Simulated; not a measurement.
Is this Cd3Mo structure a true minimum?

Theory: DFT PBE, scalar-relativistic, plane waves, PAW. Plane waves to 420 eV, a k mesh through Γ of 12×12×12 on the computed 4-atom cell and Gaussian smearing (0.10 eV); no spin polarisation.

The cell below (4 atoms, Pm-3m (No. 221)) is relaxed within its symmetry. It is a trial structure, and others of Cd3Mo can lie lower.

```xyz
4
Lattice="4.2460 0.0000 0.0000 0.0000 4.2460 0.0000 0.0000 0.0000 4.2460" Properties=species:S:1:pos:R:3 pbc="T T T"
Cd    0.0000    2.1230    2.1230
Cd    2.1230    0.0000    2.1230
Cd    2.1230    2.1230    0.0000
Mo    0.0000    0.0000    0.0000
```

For the test a repeat of it with 8 atoms was strained at random by about 1.5 %, the atoms were moved at random (σ = 0.10 Å), and all was relaxed without symmetry on a coarse k mesh with 0.1 eV smearing.

For metals, differences of a few meV/atom aren't resolved.

Task: What happens?

Result: It returns to Pm-3m (No. 221), within 1 meV/atom of the start's energy. So it is a local minimum, stable against the distortions that fit this cell and this draw; softer or longer ones aren't excluded.

Cost: 3 runs of about 7.6 core-minutes in all, on Intel Xeon Platinum 8488C (Sapphire Rapids) (shared hosts).